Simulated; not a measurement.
Method: DFT PBE, scalar-relativistic, plane waves, PAW, and for the lanthanide a 4f-in-core norm-conserving potential. Each cell gets a short relaxation within its symmetry: 660 eV, a coarse mesh through Γ, smearing of 0.2 eV, at most 16 steps to 0.08 eV/Å and 0.8 GPa. No spin polarisation. Energies are free energies per atom, good to about 0.1 eV/atom between metallic cells, end volumes are rough, and groups of ends are read at 0.1 Å.

Two unrelaxed guesses for Pr₄Hg:

A.

```yaml
crystal:
  lattice:
    - [4.02900, -4.83175, 0.00000]
    - [4.02900, 4.83175, 0.00000]
    - [0.00000, 0.00000, 3.67135]
  atoms:
    - { symbol: Pr, position: [0.73274, 0.26726, 0.50000] }
    - { symbol: Pr, position: [0.28356, 0.28356, 0.00000] }
    - { symbol: Pr, position: [0.71644, 0.71644, 0.00000] }
    - { symbol: Pr, position: [0.26726, 0.73274, 0.50000] }
    - { symbol: Hg, position: [0.50000, 0.50000, 0.50000] }
```

B.

```yaml
crystal:
  lattice:
    - [4.14798, 0.00000, 0.00000]
    - [0.00000, 4.14798, 0.00000]
    - [0.00000, 0.00000, 9.84430]
  atoms:
    - { symbol: Pr, position: [0.00000, 0.00000, 0.50000] }
    - { symbol: Pr, position: [0.00000, 0.00000, 0.24759] }
    - { symbol: Pr, position: [0.00000, 0.00000, 0.75241] }
    - { symbol: Pr, position: [0.50000, 0.50000, 0.50000] }
    - { symbol: Hg, position: [0.50000, 0.50000, 0.00000] }
```

Task: Compare their energies before and after the relaxation.

Result: As given, B is lower by 1.78 eV/atom. Relaxed, A is lower by 0.21 eV/atom, so the order turns round. A goes from Cmmm at 28.6 Å³/atom to Cmmm at 37.3 Å³/atom and gains 2.62 eV/atom. B goes from P4/mmm at 33.9 Å³/atom to P4/mmm at 35.1 Å³/atom and gains 0.63 eV/atom. The closest pair in A goes from Pr–Hg at 2.25 Å to Pr–Hg at 3.08 Å. The closest pair in B goes from Pr–Pr at 2.48 Å to Pr–Pr at 3.07 Å. At the end: counting all near atoms (those within 1.25 times the shortest distance at each site; a plus sign parts nearer from farther groups; a slash parts the counts of unlike sites), A has Pr 1+4/9, Hg 6 and B has Pr 4/6, Hg 8. The lowest end among all the guesses of this search lies 0.15 eV/atom under the better of the two.

These runs have no spin–orbit coupling, which can matter for Hg.

The lanthanide is trivalent by construction, without f bands, f moments or other valences.

Run times: of two of the runs behind this (PBE cell relaxation; inputs of 5 atoms), the shorter took 58 s of wall time and the longer 75 s, on one thread of Intel Xeon 6975P-C (Granite Rapids). Launch command: `dft run input.yaml --threads 1 --pin off --max-ram 2816MiB --backend cpu --events-out ev --progress --plain --runs-dir out`. The hosts were shared with other jobs. The program was a development build.
